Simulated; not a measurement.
Competing defect configurations in cubic perovskite CaTiO3, charge 0

Calculated with an electronic-structure code (density functional theory, PAW, plane waves); no spin–orbit coupling unless a column names it. Supercell Ca8InTi7O24, charge 0, a = 7.683 Å, b = 7.683 Å, c = 7.683 Å, α = 90.00°, β = 90.00°, γ = 90.00°, the single k point (¼, ¼, ¼) without its symmetry partners. All starts hold the same atoms, so total energies compare directly. Each was relaxed with PBEsol in a fixed cell.

Starts (places in fractions of the cell):
- start 1: In started on a Ca site and Ca started on a Ti site, 3.33 Å apart on the ideal sites at (0.500, 0.500, 0.500; 0.250, 0.250, 0.250)
- start 2: In started on a Ti site at (0.250, 0.250, 0.250)

**Question.** Which start is likely to end lowest, and by about how much?

**Answer.** PBEsol: start 2, by 1.58 eV over the next.

| start | PBEsol energy above the lowest (eV) | moment (μB; PBEsol) | nearest atoms at the end (Å) |
| --- | --- | --- | --- |
| start 1 | 1.58 | 1.0 | O 2.14, O 2.18, O 2.24, O 2.28 |
| start 2 | 0.00 | 1.0 | O 2.10, O 2.11, O 2.11, O 2.11 |

By PBEsol the Boltzmann weight of the second against the lowest is about 1e-08 at 1000 K, before site counts and vibrations.

Nearest atoms count from the first placed atom, else from the first vacant site. Each end is a point of small forces, not tested as a minimum, and a lower structure may exist that no start reached. The ideal cubic host may itself distort, and open points of one kind can be equal by symmetry.

Cost: of two timed runs behind this (PBEsol relaxation; inputs of 40 atoms), the shorter took 34 s of wall time and the longer 42 s, on one NVIDIA GB300 GPU, with 8 threads of Arm Neoverse V2. Launch command: `dft run in.yaml --threads 8 --pin off --max-ram 118750MiB --runs-dir r --events-out ev --progress --plain --backend cuda --devices 0,`. The machines were shared, so the times are rough. The program was a development build.
